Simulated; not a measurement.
The calculation used DFT PBE, scalar-relativistic, plane waves, PAW. All cells share a 420 eV cutoff and Γ-centred k meshes spaced about 0.3 Å⁻¹ or finer (0.25 for metals, 2π included). No spin polarisation.

These are static total energies at zero pressure.

Two forms of InGaO were relaxed alike.

A.

```xyz
6
Lattice="3.1432 0.0000 0.0000 -1.5716 2.7221 0.0000 0.0000 0.0000 14.4479" Properties=species:S:1:pos:R:3 pbc="T T T"
In    0.0000    1.8147    8.7009
In    1.5716    0.9074    5.7470
Ga    0.0000    0.0000    1.2588
Ga    0.0000    0.0000   13.1891
O     0.0000    1.8147    1.9862
O     1.5716    0.9074   12.4617
```

B.

```xyz
3
Lattice="1.5754 0.9095 6.7416 -1.5754 0.9095 6.7416 0.0000 -1.8191 6.7416" Properties=species:S:1:pos:R:3 pbc="T T T"
In    0.0000    0.0000    4.1470
Ga    0.0000    0.0000   14.9676
O     0.0000    0.0000    0.7056
```

Task: Which is lower in energy, and by how much?

Result: A is lower, by 141 meV/atom. A has space group P-3m1 (No. 164), 20.6 Å³/atom and no gap on its mesh; B has space group R3m (No. 160), 19.3 Å³/atom and no gap. Counting O atoms around Ga and In (those within 1.25 times the shortest such distance or 1.15 times the sum of covalent radii; a plus sign parts nearer from farther groups; the shortest distance is added where it is long for a bond), A has In 3 from 4.2 Å, Ga 3 and B has In 1+3 from 3.4 Å, Ga 3. Both come from trial cells of a structure search.

Weakly bound directions are ill-defined at this level, which has no dispersion term (P-3m1, R3m), and this can change margins and order among such cells. Trial moments fell under 0.15 μB along the way in P-3m1; another start might hold them. A has imaginary phonons (to 29i cm⁻¹ on its k mesh, which matters in a metal), so it may be a saddle point. Other cells relaxed within their symmetry can be saddle points.

Wall-clock times, where recorded: PBE single point (2 runs, 6 atoms), 28 to 29 s each on one thread; PBE cell relaxation (2 runs, 3 to 6 atoms), 5.2 to 7 min each on one thread; PBE phonon run, 25 min on 3 threads. They ran on Intel Xeon at 2.5 GHz (Skylake/Cascade Lake). Launch command of the longest: `dft run input.yaml --threads 3 --pin off --max-ram 7680MiB --backend cpu --events-out ev --progress --plain --runs-dir out`. Each time covers all that its run computed. The hosts were shared, and the program was a development build.
